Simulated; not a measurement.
An input and the part of its output that reports the observables at the nuclei.

The cell is an entry of the Crystallography Open Database (COD), relaxed with PBE at fixed cell and then changed (z compressed by 1 %, ions relaxed).

```yaml
crystal:
  lattice:
    - [9.39, 0.0, 0.0]
    - [0.0, 2.93, 0.0]
    - [0.0, 0.0, 4.8411]
  atoms:
    - { symbol: V, position: [0.1390973075, 0.25, 0.0767755623], spin: 1.0 }
    - { symbol: V, position: [0.8609026925, 0.75, 0.9232244377], spin: 1.0 }
    - { symbol: V, position: [0.3609026925, 0.75, 0.5767755623], spin: 1.0 }
    - { symbol: V, position: [0.6390973075, 0.25, 0.4232244377], spin: 1.0 }
    - { symbol: O, position: [0.7702608768, 0.25, 0.1440125956] }
    - { symbol: O, position: [0.2297391232, 0.75, 0.8559874044] }
    - { symbol: O, position: [0.7297391232, 0.75, 0.6440125956] }
    - { symbol: O, position: [0.2702608768, 0.25, 0.3559874044] }
    - { symbol: O, position: [0.9690037513, 0.25, 0.7987313273] }
    - { symbol: O, position: [0.0309962487, 0.75, 0.2012686727] }
    - { symbol: O, position: [0.5309962487, 0.75, 0.2987313273] }
    - { symbol: O, position: [0.4690037513, 0.25, 0.7012686727] }
magnetization:
  spin_polarized: true
kpoints:
  mp_grid: { grid: [4, 12, 8] }
scf:
  occupations: { method: fermi_dirac, width: 0.05 }
hamiltonian:
  xc: pbe
  pseudopotentials: { kind: paw }
output:
  forces: true
  stress: true
  populations: true
  efg:
    quadrupole_moments_barn: { V: -0.052, O: -0.02558 }
    contact_densities: true
  write_density: true
  write_potential: true
  elf: true
  volumetric_format: npy
relax:
  f_tol: 0.02
  max_steps: 60
```

```sh
dft run input.yaml --threads 4 --pin off --max-ram 8192MiB --backend cpu --events-out ev --progress --plain --runs-dir out
```

The run relaxes the ions first, and the block belongs to the relaxed positions.

Of the output, the block on the nuclei alone is shown; the set-up, the SCF iterations, energies, forces and stress are cut. One atom of each set with nearly equal values is shown.

```
--- PAW observables at the nuclei: V_zz in 10²¹ V/m², potentials from the cell's mean, atoms counted from 1 ---
  atom   1  V  V_zz =    +2.783175   η = 0.0338   by run symmetry: allowed   C_q = -3.4994 MHz
            electrostatic potential = -2688.514054 V   contact ρ = 66008.454678 e/Å³   contact ρ_s (e/Å³): all electrons -0.621522, valence +1.217746
  atom   5  O  V_zz =    -2.297937   η = 0.1101   by run symmetry: allowed   C_q = +1.4213 MHz
            electrostatic potential = -622.792114 V   contact ρ = 2157.832395 e/Å³   contact ρ_s (e/Å³): all electrons -0.100625, valence -0.216432
  atom   9  O  V_zz =    -1.154608   η = 0.7575   by run symmetry: allowed   C_q = +0.7142 MHz
            electrostatic potential = -623.031654 V   contact ρ = 2158.742508 e/Å³   contact ρ_s (e/Å³): all electrons -0.025649, valence -0.082180
```

The relaxation (3 steps) took 1.9 min of wall time (7.4 min of CPU time) and 1.7 GiB at its peak, on 4 threads of Arm Neoverse V1 (aarch64; 8 cores open to the job, memory cap 8.0 GiB, no GPU), a shared host with a load of 0.3 a core.

With no gap above 0.1 eV, as in a metal, the gradients converge slowly in k; expect changes of a tenth or more on a denser mesh. Semilocal functionals can leave a metal where correlation in the d or f shell opens a gap in the real compound, and that would change the values at and beside V. All moments are parallel here, as the start or the cell imposes; many such compounds order antiparallel, where fields and spin densities carried over to other atoms largely cancel. The magnetic order is the one that the run reached from its start moments, not necessarily the measured one.
